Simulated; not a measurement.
# How the conductance of ZrC/BP/Sc changes with thickness

How fast does the current through ZrC/BP/Sc fall with each added layer? The lower electrode is ZrC rock salt(111), the upper one Sc hcp(0001); the barrier is BP zinc blende(111) (whole bilayers). In the first transport cell, after relaxation, the nearest pair of electrode and barrier is Zr–P at 2.74 Å, along the normal, at the lower face and Sc–B at 2.42 Å, along the normal, at the upper one. All share a net of side 3.33 Å, which strains the lower electrode by +0.0 %, the upper one by +0.3 % and the barrier by +3.5 %, against typed lattice constants near PBE's. The first steps treat the bulk electrodes alone.

Program: an electronic-structure code. Level of theory: PBE DFT, plane waves, PAW files, in the first sound run; inputs show where later runs differ. Results are calculated unless marked as measured.

### Step 1. Starting point

It takes space group Fm-3m (No. 225, cubic). Conventional cell: a = 4.710 Å, b = 4.710 Å, c = 4.710 Å, α = 90.00°, β = 90.00°, γ = 90.00°. Nearest to Zr lie 6 C at 2.35 Å. C has 6 Zr at 2.35 Å nearest. Farther neighbours are not listed.

### Step 2. The strained electrode, 6 atoms, electrode ZrC rock salt(111)

The electrode is held to the junction's net and relaxed along the normal; its spacing is used for the ideal lead layers.

File input.yaml:

```yaml
crystal:
  lattice:
    - [3.33, 0.0, 0.0]
    - [-1.665, 2.8838645946, 0.0]
    - [0.0, 0.0, 8.1587702258]
  atoms:
    - { symbol: Zr, position: [0.0, 0.0, 0.0] }
    - { symbol: C, position: [0.3333333333, 0.6666666667, 0.1666666667] }
    - { symbol: Zr, position: [0.6666666667, 0.3333333333, 0.3333333333] }
    - { symbol: C, position: [0.0, 0.0, 0.5] }
    - { symbol: Zr, position: [0.3333333333, 0.6666666667, 0.6666666667] }
    - { symbol: C, position: [0.6666666667, 0.3333333333, 0.8333333333] }
kpoints:
  mp_grid: { grid: [12, 12, 4] }
scf:
  occupations: { method: fermi_dirac, width: 0.1 }
  max_iter: 150
hamiltonian:
  xc: pbe
relax:
  f_tol: 0.01
  max_steps: 40
  cell: { fix: [a, b, angles] }
```

On the command line:

```bash
$ dft run input.yaml --threads 4 --pin off --max-ram 10240MiB --backend cpu --events-out ev --progress --plain --runs-dir out
```

Numbers of over 12 decimals in the logs are rounded to 6 here.

The program printed:

```text
Engine: dft, aarch64-unknown-linux-gnu
Pseudopotentials: kind: paw
Pseudopotential: Zr, paw, valence charge 12, recommended cutoff 420 eV (normal), Zr.paw
Pseudopotential: C, paw, valence charge 4, recommended cutoff 420 eV (normal), C.paw
Functional definition: PBE
  parameter kappa = 0.804
  parameter beta = 0.066725
  exchange = pbe_x(kappa = kappa, mu = beta*pi^2/3)
  correlation = pbe_c(beta = beta)
Crystal: 6 atoms, lattice volume = 78.351 Å³
Basis set: ecut = 420 eV, 1563 PW (Γ), exchange–correlation on 48×48×120 points (8 copies of the dense FFT grid, shifted against one another)
Bands: 30, of which v1, the nominal top of the filled ones, is band 24 counted from 1 (23 counted from 0)
Symmetry: 36 space group operations
Space group: R-3m (ITA 166), of the structure as read, at distance tolerance 4.3e-5 Å
k-points: 69 of 576
Non-local potential: Zr, projectors of the file, l = 0: 3, l = 1: 2, l = 2: 2, l = 3: 2
Non-local potential: C, projectors of the file, l = 0: 2, l = 1: 2, l = 2: 1
PAW form: soft (Blöchl's): semilocal exchange-correlation on the pseudo side does not see the compensation charge
PAW one-centre angular grid: Zr, 590 points (default); XC on 64 Gauss nodes
PAW one-centre angular grid: C, 110 points (default); XC on 64 Gauss nodes
Initial density: superposition of atomic densities (neutral atoms: chi_scale 0, normalization atom), corrected by the library's trained network
Initial wavefunctions: pseudopotential atomic-orbital guess
Functional: x = pbe(κ = 0.804, μ = 0.219515), c = pbe(β = 0.066725)
SCF iter   1: F=—  HF=-13309.503495 eV  |F-HF|=—  |Δ(HF+E_count)|=         —  Δρ=1.38e-3  dr2=1.43e-3  ethr=1.77e-3  ⟨swp⟩=4.2  Hψ=8009  notcnv=0
preconditioner: auto → Kerker (q_TF=auto, 2.514 Å⁻¹)  [metal: Δε(μ)=0.090 eV  Ē_g=16.613 eV  σ=0.100 eV  W_gap=0.22  n_scr=24 (ndim 8)  ℏωp=27.2 eV  f_vac=0.000  D(μ)=0.91/eV (n_scr^D=2)]
SCF iter   2: F=—  HF=-13309.501703 eV  |F-HF|=—  |Δ(HF+E_count)|=   1.79e-3  Δρ=5.48e-4  dr2=8.00e-5  ethr=2.99e-6  ⟨swp⟩=2.0  Hψ=4199  notcnv=0
SCF iter   3: F=—  HF=-13309.501772 eV  |F-HF|=—  |Δ(HF+E_count)|=   6.84e-5  Δρ=2.47e-4  dr2=1.41e-5  ethr=1.67e-7  ⟨swp⟩=2.0  Hψ=2618  notcnv=0
SCF iter   4: F=—  HF=-13309.501787 eV  |F-HF|=—  |Δ(HF+E_count)|=   1.52e-5  Δρ=2.69e-5  dr2=4.22e-7  ethr=2.93e-8  ⟨swp⟩=2.9  Hψ=3640  notcnv=0
iter 5 did not close the SCF: its close was put off for the readings that it lacked (scf_convergence_deferred on its scf_iter line)
SCF iter   5: F=-13309.501787 eV  HF=-13309.501787 eV  |F-HF|=7.99e-9  |Δ(HF+E_count)|=   1.74e-8  Δρ=9.15e-6  dr2=4.35e-8  ethr=8.80e-10  ⟨swp⟩=2.3  Hψ=3171  notcnv=0
SCF iter   6: F=-13309.501787 eV  HF=-13309.501787 eV  |F-HF|=3.09e-10  |Δ(HF+E_count)|=   1.52e-8  Δρ=1.54e-6  dr2=7.87e-10  ethr=9.06e-11  ⟨swp⟩=2.0  Hψ=6627  notcnv=0
SCF 1 converged in 6 iterations: F = -13309.501787 eV  dr2 = 7.87e-10
  greatest PAW one-centre occupation: 0.996 electrons in one spin orbital (limit 2), on the Zr atom at site 4 (counted from 0), in its partial waves of l = 0
relax step   1: F+E_penalty+E_count = -13309.50178707 eV  Δ(F+E_penalty+E_count) = +0.000e0 eV  max|allowed force component| = 3.194e-26 eV/Å  Δτ_max = 0.0000 Å  P = -0.108 GPa  Ω = 78.351 Å³  fix = [a, b, alpha, beta, gamma]  reactions: a -0.087, b -0.087 GPa  (6 SCF iters, dr2 threshold 1.00e-7 eV, accepted)
Crystal: 6 atoms, lattice volume = 78.276 Å³
Initial density: handed on by an earlier stage of this run
Initial wavefunctions: those handed on with the density
iter 1 solved again at ethr=5.61e-8 eV; its pass at ethr=3.10e-3 eV (dr2=2.69e-5 eV) is discarded
SCF iter   1: F=—  HF=-13309.501860 eV  |F-HF|=—  |Δ(HF+E_count)|=         —  Δρ=1.56e-4  dr2=2.28e-5  ethr=5.61e-8  ⟨swp⟩=2.0  Hψ=10192  notcnv=0
preconditioner: auto → Kerker (q_TF=auto, 2.515 Å⁻¹)  [metal: Δε(μ)=0.087 eV  Ē_g=16.614 eV  σ=0.100 eV  W_gap=0.21  n_scr=24 (ndim 8)  ℏωp=27.2 eV  f_vac=0.000  D(μ)=0.91/eV (n_scr^D=2)]
SCF iter   2: F=—  HF=-13309.501855 eV  |F-HF|=—  |Δ(HF+E_count)|=   5.83e-6  Δρ=4.54e-5  dr2=1.24e-6  ethr=4.75e-8  ⟨swp⟩=2.0  Hψ=2893  notcnv=0
SCF iter   3: F=—  HF=-13309.501854 eV  |F-HF|=—  |Δ(HF+E_count)|=   1.74e-7  Δρ=2.03e-5  dr2=2.27e-7  ethr=2.59e-9  ⟨swp⟩=2.3  Hψ=2686  notcnv=0
SCF iter   4: F=-13309.501854 eV  HF=-13309.501854 eV  |F-HF|=1.95e-10  |Δ(HF+E_count)|=   2.16e-8  Δρ=2.59e-6  dr2=4.74e-9  ethr=1.18e-10  ⟨swp⟩=4.0  Hψ=7281  notcnv=0
SCF 2 converged in 4 iterations: F = -13309.501854 eV  dr2 = 4.74e-9
relax step   2: F+E_penalty+E_count = -13309.50185440 eV  Δ(F+E_penalty+E_count) = -6.733e-5 eV  max|allowed force component| = 4.506e-27 eV/Å  Δτ_max = 0.0000 Å  P = +0.105 GPa  Ω = 78.276 Å³  energy of the carried Pulay correction = +9.224e-5 eV  fix = [a, b, alpha, beta, gamma]  (4 SCF iters, dr2 threshold 5.69e-8 eV, rejected (line search))
Crystal: 6 atoms, lattice volume = 78.323 Å³
iter 1 solved again at ethr=2.14e-8 eV; its pass at ethr=3.10e-3 eV (dr2=1.03e-5 eV) is discarded
SCF iter   1: F=—  HF=-13309.501836 eV  |F-HF|=—  |Δ(HF+E_count)|=         —  Δρ=9.75e-5  dr2=8.85e-6  ethr=2.14e-8  ⟨swp⟩=2.0  Hψ=10205  notcnv=0
preconditioner: auto → Kerker (q_TF=auto, 2.514 Å⁻¹)  [metal: Δε(μ)=0.086 eV  Ē_g=16.613 eV  σ=0.100 eV  W_gap=0.21  n_scr=24 (ndim 8)  ℏωp=27.2 eV  f_vac=0.000  D(μ)=0.91/eV (n_scr^D=2)]
SCF iter   2: F=—  HF=-13309.501834 eV  |F-HF|=—  |Δ(HF+E_count)|=   1.93e-6  Δρ=2.82e-5  dr2=4.59e-7  ethr=1.84e-8  ⟨swp⟩=2.0  Hψ=2893  notcnv=0
SCF iter   3: F=—  HF=-13309.501834 eV  |F-HF|=—  |Δ(HF+E_count)|=   6.19e-8  Δρ=1.24e-5  dr2=8.10e-8  ethr=9.57e-10  ⟨swp⟩=2.3  Hψ=2674  notcnv=0
SCF iter   4: F=—  HF=-13309.501834 eV  |F-HF|=—  |Δ(HF+E_count)|=   8.34e-9  Δρ=1.52e-6  dr2=1.63e-9  ethr=1.69e-10  ⟨swp⟩=2.9  Hψ=3757  notcnv=0
SCF iter   5: F=-13309.501834 eV  HF=-13309.501834 eV  |F-HF|=9.09e-12  |Δ(HF+E_count)|=  1.98e-10  Δρ=2.98e-7  dr2=4.88e-11  ethr=1.00e-12  ⟨swp⟩=3.1  Hψ=8516  notcnv=0
SCF 3 converged in 5 iterations: F = -13309.501834 eV  dr2 = 4.88e-11
relax step   3: F+E_penalty+E_count = -13309.50183405 eV  Δ(F+E_penalty+E_count) = -4.697e-5 eV  max|allowed force component| = 6.377e-29 eV/Å  Δτ_max = 0.0000 Å  P = -0.030 GPa  Ω = 78.323 Å³  energy of the carried Pulay correction = +3.402e-5 eV  fix = [a, b, alpha, beta, gamma]  reactions: a -0.044, b -0.044 GPa  (5 SCF iters, accepted)
Initial wavefunctions: pseudopotential atomic-orbital guess (no wavefunctions were taken with the density)
iter 1 solved again at ethr=3.94e-8 eV; its pass at ethr=3.10e-3 eV (dr2=1.89e-5 eV) is discarded
SCF iter   1: F=—  HF=-13309.501774 eV  |F-HF|=—  |Δ(HF+E_count)|=         —  Δρ=2.17e-6  dr2=5.10e-10  ethr=3.94e-8  ⟨swp⟩=3.3  Hψ=13596  notcnv=0
eigensolver tolerance schedule: the retry pair's looser diagonalisation over-reported the residual by 37057.29 of it (diagonalisation noise at 0.89 of the residual, at the tolerance the schedule requests for it); recorded, not acted on — ethr = c·dr2/N_el stays at c = 1.0e-1
SCF iter   2: F=—  HF=-13309.501774 eV  |F-HF|=—  |Δ(HF+E_count)|=   2.75e-7  Δρ=1.20e-6  dr2=1.47e-10  ethr=1.06e-12  ⟨swp⟩=3.4  Hψ=4509  notcnv=0
SCF iter   3: F=-13309.501774 eV  HF=-13309.501774 eV  |F-HF|=0.00e0  |Δ(HF+E_count)|=  5.44e-10  Δρ=1.17e-7  dr2=2.49e-12  ethr=1.00e-12  ⟨swp⟩=4.0  Hψ=6513  notcnv=0
SCF 4 converged in 3 iterations: F = -13309.501774 eV  dr2 = 2.49e-12
relax step   4: F+E_penalty+E_count = -13309.50177358 eV  Δ(F+E_penalty+E_count) = +6.046e-5 eV  max|allowed force component| = 4.061e-27 eV/Å  Δτ_max = 0.0000 Å  P = -0.030 GPa  Ω = 78.323 Å³  fix = [a, b, alpha, beta, gamma]  reactions: a -0.045, b -0.045 GPa  stress off target by 1.43e-3 GPa on what of the cell is left free  SCF on the basis re-selected at this cell (its energy is not comparable with the rows above)  (3 SCF iters)
basis re-selected at this cell: Δ(F+E_penalty+E_count) = +6.046e-5 eV, ΔP = -0.001 GPa vs the last step (what re-selecting the basis moved, of the pressure what is left beyond the Pulay correction that the steps carried, after the strain that the cell walked since its last selection, with what the two solves' SCF thresholds leave and, on support functions, any second-order correction that the steps lacked; it is no m [...]
SCF converged after 3 iterations
Free energy (F): -13309.501774 eV
Harris-Foulkes:  -13309.501774 eV  (|F-HF|=0.00e0)
Internal energy: -13309.470842 eV  (E = F + TS)
E sigma→0 (E₀):  -13309.486308 eV
Entropy (-TS):   -0.030932 eV (-5.155 meV/atom)
Fermi energy:    14.786617 eV
--- Per-component energies (eV) ---
  E_band       = -150.969470
  E_kinetic    = 1266.574692
  E_local      = -1792.846401  (includes V_loc(G=0)·N_el)
  E_nonlocal   = 313.140960
  E_hartree    = 538.134614
  E_xc         = -633.987875
  E_vxc        = -757.912926  (∫ρ·V_xc dr)
  E_paw        = -9155.955961  (= ΣΔE_a)
  E_vpaw       = -256.195138  (= ΣTr[D̂ρ^β])
  E_aug_tail   = 0.000102  (compensation charges beyond the density's cutoff)
  E_ewald      = -3844.530972
  E_smearing   = -0.030932  (= −TS)
  E_closure    = -0.000000  (closes the sum)
  Σ components = -13309.501774   (vs F -13309.501774, Δ=0.00e0)
--- Forces (eV/Å), atoms counted from 1 ---
  atom   1  Zr     0.00000000     0.00000000     0.00000000
  atom   2  C      0.00000000    -0.00000000     0.00000000
  atom   3  Zr    -0.00000000     0.00000000     0.00000000
  atom   4  C      0.00000000     0.00000000     0.00000000
  atom   5  Zr     0.00000000     0.00000000     0.00000000
  atom   6  C     -0.00000000    -0.00000000     0.00000000
  max |Σ_I F_I| component: 1.75e-27 eV/Å
--- Stress (GPa, compression-positive) ---
       -0.044866      -0.000000      -0.000000
       -0.000000      -0.044866      -0.000000
       -0.000000      -0.000000      -0.001428
  P = ⅓ Tr σ = -0.0304 GPa (-0.304 kbar)
--- Relaxed structure (3 steps of the walk, 2 accepted, 1 SCFs on fresh bases) ---
  F+E_penalty+E_count = -13309.50177358 eV   max|allowed force component| = 4.061e-27 eV/Å   (the final SCF, on the basis selected at the relaxed cell)
  cell:  # Å, volume = 78.3234 Å³
    - [3.330000, 0, 0]
    - [-1.665000, 2.883865, 0]
    - [0, 0, 8.155906]
  atoms:
    - { symbol: Zr, position: [0, 0, 0] }
    - { symbol: C, position: [0.333333, 0.666667, 0.166667] }
    - { symbol: Zr, position: [0.666667, 0.333333, 0.333333] }
    - { symbol: C, position: [0, 0, 0.5] }
    - { symbol: Zr, position: [0.333333, 0.666667, 0.666667] }
    - { symbol: C, position: [0.666667, 0.333333, 0.833333] }
```

Elapsed: 8.5 s, on 4 threads of Arm Neoverse V1, shared host; peak memory 0.48 GiB.

Little changed from the start: no atom moved by 0.005 Å and no cell edge by 0.1 %.

Numbers from this step:

* free energy: -13309.5018 eV
* Fermi energy: 14.79 eV
* pressure: -0.03039 GPa

### Step 3. The strained electrode, 2 atoms, electrode Sc hcp(0001)

System of this step: Sc. It takes space group P6_3/mmc (No. 194, hexagonal). The conventional cell has a = 3.330 Å, b = 3.330 Å, c = 5.149 Å, α = 90.00°, β = 90.00°, γ = 120.00°. Nearest to Sc lie 12 Sc at 3.21 to 3.33 Å.

The electrode is held to the junction's net and relaxed along the normal; its spacing is used for the ideal lead layers.

input.yaml, the sections that differ from step 2:

```yaml
crystal:
  lattice:
    - [3.33, 0.0, 0.0]
    - [-1.665, 2.8838645946, 0.0]
    - [0.0, 0.0, 5.1491204819]
  atoms:
    - { symbol: Sc, position: [0.0, 0.0, 0.0] }
    - { symbol: Sc, position: [0.3333333333, 0.6666666667, 0.5] }
kpoints:
  mp_grid: { grid: [12, 12, 6] }
# scf, hamiltonian, relax: as in step 2
```

The program printed:

```text
[...]
Crystal: 2 atoms, lattice volume = 49.448 Å³
Basis set: ecut = 420 eV, 965 PW (Γ), exchange–correlation on 48×48×72 points (8 copies of the dense FFT grid, shifted against one another)
Bands: 15, of which v1, the nominal top of the filled ones, is band 11 counted from 1 (10 counted from 0)
Symmetry: 24 space group operations
[...]
k-points: 76 of 864
[...]
SCF iter   1: F=—  HF=-4271.683364 eV  |F-HF|=—  |Δ(HF+E_count)|=         —  Δρ=1.86e-3  dr2=1.58e-3  ethr=1.77e-3  ⟨swp⟩=3.1  Hψ=4647  notcnv=0
[...]
SCF iter   6: F=-4271.682647 eV  HF=-4271.682647 eV  |F-HF|=6.37e-12  |Δ(HF+E_count)|=   5.46e-9  Δρ=8.66e-7  dr2=2.50e-10  ethr=2.50e-11  ⟨swp⟩=1.0  Hψ=3499  notcnv=0
SCF 1 converged in 6 iterations: F = -4271.682647 eV  dr2 = 2.50e-10
[...]
relax step   1: F+E_penalty+E_count = -4271.68264711 eV  Δ(F+E_penalty+E_count) = +0.000e0 eV  max|allowed force component| = 7.864e-17 eV/Å  Δτ_max = 0.0000 Å  P = -0.025 GPa  Ω = 49.448 Å³  fix = [a, b, alpha, beta, gamma]  reactions: a -0.287, b -0.287 GPa  (6 SCF iters, dr2 threshold 1.00e-7 eV, accepted)
Crystal: 2 atoms, lattice volume = 49.688 Å³
Basis set: ecut = 420 eV, 977 PW (Γ), exchange–correlation on 48×48×72 points (8 copies of the dense FFT grid, shifted against one another)
[...]
SCF iter   6: F=-4271.683001 eV  HF=-4271.683001 eV  |F-HF|=9.09e-13  |Δ(HF+E_count)|=  1.82e-12  Δρ=2.34e-8  dr2=1.19e-13  ethr=1.00e-12  ⟨swp⟩=1.0  Hψ=2584  notcnv=0
SCF 2 converged in 6 iterations: F = -4271.683001 eV  dr2 = 1.19e-13
relax step   2: F+E_penalty+E_count = -4271.68300107 eV  Δ(F+E_penalty+E_count) = -3.540e-4 eV  max|allowed force component| = 6.014e-17 eV/Å  Δτ_max = 0.0000 Å  P = -0.274 GPa  Ω = 49.688 Å³  energy of the carried Pulay correction = -3.462e-5 eV  fix = [a, b, alpha, beta, gamma]  reactions: a -0.421, b -0.421 GPa  (6 SCF iters, dr2 threshold 2.00e-7 eV, accepted)
[...]
SCF iter   7: F=-4271.683038 eV  HF=-4271.683038 eV  |F-HF|=1.82e-12  |Δ(HF+E_count)|=    0.00e0  Δρ=1.88e-10  dr2=1.22e-17  ethr=1.00e-12  ⟨swp⟩=1.3  Hψ=2608  notcnv=0
SCF 3 converged in 7 iterations: F = -4271.683038 eV  dr2 = 1.22e-17
relax step   3: F+E_penalty+E_count = -4271.68303798 eV  Δ(F+E_penalty+E_count) = -3.690e-5 eV  max|allowed force component| = 7.401e-17 eV/Å  Δτ_max = 0.0000 Å  P = -0.274 GPa  Ω = 49.688 Å³  fix = [a, b, alpha, beta, gamma]  reactions: a -0.421, b -0.421 GPa  stress off target by 2.15e-2 GPa on what of the cell is left free  SCF on the basis re-selected at this cell (its energy is not comparable with the rows above)  (7 SCF iters)
basis re-selected at this cell: Δ(F+E_penalty+E_count) = -3.690e-5 eV, ΔP = -0.000 GPa vs the last step (what re-selecting the basis moved, of the pressure what is left beyond the Pulay correction that the steps carried, after the strain that the cell walked since its last selection, with what the two solves' SCF thresholds leave and, on support functions, any second-order correction that the steps lacked; it is no m [...]
SCF converged after 7 iterations
Free energy (F): -4271.683038 eV
[...]
Internal energy: -4271.557945 eV  (E = F + TS)
E sigma→0 (E₀):  -4271.620492 eV
Entropy (-TS):   -0.125093 eV (-62.546 meV/atom)
Fermi energy:    9.163564 eV
[...]
--- Stress (GPa, compression-positive) ---
       -0.421368       0.000000       0.000000
       -0.000000      -0.421368       0.000000
        0.000000       0.000000       0.021489
  P = ⅓ Tr σ = -0.2737 GPa (-2.737 kbar)
--- Relaxed structure (2 steps of the walk, 2 accepted, 1 SCFs on fresh bases) ---
[...]
cell:  # Å, volume = 49.6877 Å³
    - [3.330000, 0, 0.0]
    - [-1.665000, 2.883865, 0.0]
    - [0.0, 0.0, 5.174036]
  atoms:
    - { symbol: Sc, position: [9.251858539620032e-18, -5.0885221963063393e-17, 0] }
    - { symbol: Sc, position: [0.333333, 0.666667, 0.5] }
```

Elapsed: 2.4 s, on 4 threads; peak memory 0.38 GiB; 8.4 s of CPU time.

The steps of the relaxation:

```
step  energy less that of the first step (eV)  largest force component (eV/Å)  pressure (GPa)  volume (Å³)
   1                                   0.0000                          0.0000           -0.02        49.45
   2                                  -0.0004                          0.0000           -0.27        49.69
  3*                                  -0.0004                          0.0000           -0.27        49.69
```

Relaxation steps marked * repeat the geometry before them on a plane-wave basis chosen anew for their cell, so energy and pressure can jump there.

The run keeps the 24 symmetry operations that it works with, so distortions that break them were not tested.

| conventional cell, symmetrised | before | after | change |
| --- | --- | --- | --- |
| a (Å) | 3.330 | 3.330 | -0.0 % |
| b (Å) | 3.330 | 3.330 | -0.0 % |
| c (Å) | 5.149 | 5.174 | +0.5 % |
| volume (Å³/atom) | 24.72 | 24.84 | +0.5 % |

Final coordinates:

```xyz
2
Lattice="3.3300 0.0000 0.0000 -1.6650 2.8839 0.0000 0.0000 0.0000 5.1740" Properties=species:S:1:pos:R:3 pbc="T T T"
Sc    0.0000    0.0000    0.0000
Sc    0.0000    1.9226    2.5870
```

This step gave:

| Quantity | Value |
| --- | --- |
| free energy | -4271.6830 eV |
| Fermi energy | 9.164 eV |
| pressure | -0.2737 GPa |

The cell grew by 0.5 % in volume.

[end of part 1 of 6]

[Logs are printed without paths, hosts, clocks, repeated set-up lines and the standing remarks that a program may print on its own settings, such as how far it seeks lower states.]

[Hosts, paths, dates, database ids (printed as entryN), source tags and the programs' standing remarks are cut or masked in the printed files.]
